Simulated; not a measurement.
The cell is a 10-atom cell of YGa3O6 built on the corundum structure (relaxed group R3); cell and atoms were relaxed with r2SCAN. The symmetry is R3 (No. 146, trigonal); conventional cell a = 5.186 Å, c = 13.693 Å, 10.63 Å³ an atom. Ga is surrounded by 6 O at 1.95–2.09 Å; Ga is surrounded by 6 O at 1.99–2.04 Å; Ga is surrounded by 6 O at 1.92–2.08 Å; Y is surrounded by 6 O at 2.17–2.40 Å; O is surrounded by 3 Ga at 1.92–2.09 Å and 1 Y at 2.17 Å; O is surrounded by 3 Ga at 1.95–2.08 Å and 1 Y at 2.40 Å.

```
CELL_PARAMETERS angstrom
2.59313 1.49715 4.56419
-2.59313 1.49715 4.56419
0.00000 -2.99429 4.56419
ATOMIC_POSITIONS crystal
Ga 0.85743 0.85743 0.85743
Ga 0.64752 0.64752 0.64752
Ga 0.35009 0.35009 0.35009
Y 0.12745 0.12745 0.12745
O 0.69398 0.49698 0.05904
O 0.94710 0.24370 0.57673
O 0.05904 0.69398 0.49698
O 0.49698 0.05904 0.69398
O 0.57673 0.94710 0.24370
O 0.24370 0.57673 0.94710
```

3 runs of the program on this cell differ in the functional (and in the settings that go with it). Levels are in eV from each run's valence top; v1 is the last filled band, c1 the first empty one.

Run A, mean stress -0.6 GPa (compression positive):
```
point     v4     v3     v2     v1    c1    c2
    Γ  -0.42  -0.25  -0.25  -0.17  4.73  8.01
    T  -0.60  -0.60  -0.25  -0.25  6.99  8.51
   H₂  -0.63  -0.52  -0.29  -0.22  7.62  7.98
    L  -0.76  -0.31  -0.18  -0.06  7.60  7.76
```

Run B, mean stress 0.0 GPa (compression positive):
```
point     v4     v3     v2     v1    c1    c2
    Γ  -0.42  -0.29  -0.29  -0.20  3.67  6.83
    T  -0.62  -0.62  -0.26  -0.26  5.82  7.32
   H₂  -0.63  -0.52  -0.29  -0.21  6.44  6.78
    L  -0.74  -0.33  -0.19  -0.06  6.44  6.55
```

Run C, mean stress -0.6 GPa (compression positive):
```
point     v4     v3     v2     v1    c1    c2
    Γ  -0.43  -0.24  -0.24  -0.16  5.45  8.78
    T  -0.60  -0.60  -0.24  -0.24  7.74  9.28
   H₂  -0.63  -0.52  -0.29  -0.22  8.38  8.75
    L  -0.76  -0.31  -0.18  -0.06  8.37  8.52
```

Question: Match the runs to r2SCAN, HSE06, PBE0.

Answer: A is HSE06, B is r2SCAN, C is PBE0. In order of the gap: r2SCAN 3.67, HSE06 4.73, PBE0 5.45 eV. The stress vanishes for r2SCAN, which relaxed the cell.

No spin polarisation. The prototype was imposed, so other structures may be more stable.

Spin-orbit coupling is left out.

The program warns that its thresholds are loose for a hybrid's stress.

The meshes of the hybrids are coarse, so their gaps aren't converged to the digits shown.

Wall-clock times with 10 atoms in the input: PBE band structure, 21 s; r2SCAN single point, 37 s; PBE relaxation, 2.1 min; r2SCAN relaxation, 2.7 min; PBE0 single point, 3.9 min; HSE06 single point, 4.1 min. They ran on 4 threads of Arm Neoverse N1. Launch command: `dft run input.yaml --threads 4 --pin off --max-ram 6451MiB --backend cpu --events-out ev --progress --plain --runs-dir out`. This isn't a like-for-like benchmark. The hosts were shared with other jobs. The program was a development build.
